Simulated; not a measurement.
An input:

```yaml
crystal:
  lattice:
    - [1.3867303374, -4.0083069808, 0.0218332934]
    - [1.3867303374, 4.0083069808, 0.0218332934]
    - [-0.0651974979, 0.0, 3.4657759905]
  atoms:
    - { symbol: Ga, position: [0.8674099441, 0.1325900559, 0.25] }
    - { symbol: Ga, position: [0.1325900559, 0.8674099441, 0.75] }
hamiltonian:
  xc: blyp
  pseudopotentials:
    kind: paw
    paw:
      Ga: "pseudopotentials/Ga.paw"
basis:
  ecutwfc: 420
  fft_grid_basis: typed
kpoints:
  mp_grid: { grid: [13, 13, 10], shift: [0, 0, 0] }
magnetization:
  spin_polarized: false
scf:
  occupations: { method: fermi_dirac, width: 0.1 }
  lower_state_search: "off"
output:
  stress: true
```

and its output:

```
Engine: dft, aarch64-unknown-linux-gnu
Pseudopotentials: kind: paw
Pseudopotential: Ga, paw, valence charge 13, recommended cutoff 420 eV (normal) 
Functional definition: BLYP
  parameter beta = 0.0042
  parameter a = 0.04918
  parameter b = 0.132
  parameter c = 0.2533
  parameter d = 0.349
  exchange = b88_x(beta = beta)
  correlation = lyp_c(a = a, b = b, c = c, d = d)
Crystal: 2 atoms, lattice volume = 38.540 Å³
Basis set: ecut = 420 eV, 755 PW (Γ), exchange–correlation on 60×60×48 points (8 copies of the dense FFT grid, shifted against one another)
Bands: 17, of which v1, the nominal top of the filled ones, is band 13 counted from 1 (12 counted from 0)
Symmetry: 4 space group operations
Space group: C2/c (ITA 15), of the structure as read, at distance tolerance 3.4e-5 Å
k-points: 462 of 1690
Non-local potential: Ga, projectors of the file, l = 0: 2, l = 1: 2, l = 2: 3, l = 3: 1
PAW form: soft (Blöchl's): semilocal exchange-correlation on the pseudo side does not see the compensation charge
PAW frozen core: Ga, regenerated for the run's functional, and the local potential with it (the file was generated under x = pbe(κ = 0.804, μ = 0.2195149727645171), c = pbe(β = 0.06672455060314922))
PAW one-centre angular grid: Ga, 590 points (default); XC on 64 Gauss nodes
Initial density: superposition of atomic densities (neutral atoms: chi_scale 0, normalization atom), corrected by the library's trained network
Initial wavefunctions: pseudopotential atomic-orbital guess
Functional: x = b88, c = lyp
SCF iter   1: F=—  HF=-7585.559428 eV  |F-HF|=—  |Δ(HF+E_count)|=         —  Δρ=8.94e-3  dr2=1.98e-2  ethr=1.77e-3  ⟨swp⟩=5.1  Hψ=36582  notcnv=0
SCF iter   2: F=—  HF=-7585.556225 eV  |F-HF|=—  |Δ(HF+E_count)|=   3.20e-3  Δρ=5.50e-3  dr2=9.33e-3  ethr=7.61e-5  ⟨swp⟩=1.0  Hψ=11557  notcnv=0
SCF iter   3: F=—  HF=-7585.554875 eV  |F-HF|=—  |Δ(HF+E_count)|=   1.35e-3  Δρ=7.98e-4  dr2=2.97e-4  ethr=3.59e-5  ⟨swp⟩=2.1  Hψ=9473  notcnv=0
SCF iter   4: F=—  HF=-7585.554833 eV  |F-HF|=—  |Δ(HF+E_count)|=   4.17e-5  Δρ=6.31e-4  dr2=1.13e-4  ethr=1.14e-6  ⟨swp⟩=2.0  Hψ=12721  notcnv=0
SCF iter   5: F=—  HF=-7585.554856 eV  |F-HF|=—  |Δ(HF+E_count)|=   2.29e-5  Δρ=1.72e-4  dr2=8.70e-6  ethr=4.33e-7  ⟨swp⟩=2.0  Hψ=13871  notcnv=0
SCF iter   6: F=—  HF=-7585.554860 eV  |F-HF|=—  |Δ(HF+E_count)|=   4.10e-6  Δρ=5.91e-5  dr2=1.43e-6  ethr=3.35e-8  ⟨swp⟩=2.0  Hψ=13802  notcnv=0
SCF iter   7: F=-7585.554861 eV  HF=-7585.554861 eV  |F-HF|=3.50e-8  |Δ(HF+E_count)|=   1.30e-6  Δρ=1.55e-5  dr2=7.64e-8  ethr=3.85e-10  ⟨swp⟩=3.0  Hψ=30770  notcnv=0
SCF 1 converged in 7 iterations: F = -7585.554861 eV  dr2 = 7.64e-8
SCF converged after 7 iterations
Free energy (F): -7585.554861 eV
Harris-Foulkes:  -7585.554861 eV  (|F-HF|=3.50e-8)
Internal energy: -7585.530849 eV  (E = F + TS)
E sigma→0 (E₀):  -7585.542855 eV
Entropy (-TS):   -0.024013 eV (-12.006 meV/atom)
Fermi energy:    9.816797 eV
--- Per-component energies (eV) ---
  E_band       = -71.449397
  E_kinetic    = 231.128255
  E_local      = -3638.793545  (includes V_loc(G=0)·N_el)
  E_nonlocal   = 834.155104
  E_hartree    = 1711.335153
  E_xc         = -137.400532
  E_vxc        = -114.017028  (∫ρ·V_xc dr)
  E_paw        = -3991.454213  (= ΣΔE_a)
  E_vpaw       = -806.586596  (= ΣTr[D̂ρ^β])
  E_aug_tail   = -0.000247  (compensation charges beyond the density's cutoff)
  E_ewald      = -2594.533097
  E_core_change = 0.032272  (= ΣΔE_core)
  E_smearing   = -0.024013  (= −TS)
  E_closure    = -0.000000  (closes the sum)
  Σ components = -7585.554861   (vs F -7585.554861, Δ=0.00e0)
--- Stress (GPa, compression-positive) ---
        5.718822       0.000000       0.047314
        0.000000       4.891931       0.000000
        0.047314       0.000000       4.637257
  P = ⅓ Tr σ = 5.0827 GPa (50.827 kbar)
```

Timing: the BLYP equation of state behind this (2 atoms in its input) took 8 s of wall time on 2 threads (processor not recorded). The program was a development build.
